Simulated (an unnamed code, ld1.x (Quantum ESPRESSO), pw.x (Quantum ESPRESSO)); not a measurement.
iodine: does the TM potential hold in the solid?

| Item | Value |
| --- | --- |
| Element | I (Z = 53) |
| Generator | ld1.x (Quantum ESPRESSO) 7.5 |
| Type | norm-conserving Troullier–Martins (Kleinman–Bylander form) |
| Functional | PBEsol |
| Relativity | scalar-relativistic |
| Frozen core | [Kr] 4d10 |
| Valence charge | 7 |
| Reference configuration | 5s1 5p6 |
| Partial waves | 5p (bound): rc 1.65 bohr; 5s (bound): rc 1.75 bohr |
| Local potential | the s channel |
| Core correction | a·sin(br)/r model core inside 1.45 bohr |

Atomic tests: cutoffs needed: 45 Ry and 80 Ry (the cutoffs (Ry, on a coarse ladder) from which the occupation-weighted sum of valence levels, in a spherical-Bessel basis at the reference potential, stays within 10 and 1 mRy of its value at 400 Ry); ghost test: no extra level below or beside the all-electron valence levels (p, s, d, f tested) (spherical-Bessel basis up to 400 Ry, 20 bohr box); largest excitation error: -108 meV (all-electron minus pseudo) for 5s2 5p1, out of 7 test configurations.

Crystal test: diamond I in pw.x 7.5, no spin, 8³ k-points, Fermi–Dirac smearing 0.01 Ry, cutoffs 100/400 Ry. The reference is all-electron LAPW (unnamed code) with the same functional, mesh and smearing; V0 and B0 come from Birch–Murnaghan fits to the pressures at five volumes. Errors are pseudo minus all-electron; Δ is the rms difference of the E(V) curves that follow from these fits, minima aligned, over ±6 % about the mean V0. Mesh and smearing are coarse, so the numbers serve the comparison and aren't converged zero-temperature values; the lattice is a test structure that the element need not adopt.

All-electron: a0 = 7.702 Å (V0 = 57.11 Å³/atom), B0 = 12.5 GPa.

Task: How far does the potential miss the all-electron equation of state?

Result: mean pressure error (GPa): -1.50. The pressure does not cross zero within the volumes sampled, so no fit is given. This is a poor potential for the solid.

```tsv
V (Å³/atom)	P all-electron (GPa)	P pseudo (GPa)
54.327	0.71	-1.17
55.756	0.32	-1.34
57.186	-0.02	-1.50
58.616	-0.30	-1.62
60.045	-0.55	-1.73
```

Task: At the middle volume, how do free energy and pressure move when the wave cutoff is lowered (ecutrho kept at four times it)?

Result:

```tsv
cutoff (Ry)	shift of F (meV/atom)	shift of P (GPa)
45	+66.4	+0.22
60	+37.3	-0.31
80	+2.8	+0.12
```

The run at the middle volume (29 k-points, 7 iterations) took about 1.9 min on one core of a shared host (Neoverse-V1, 32 threads, 247 GiB, load 14).
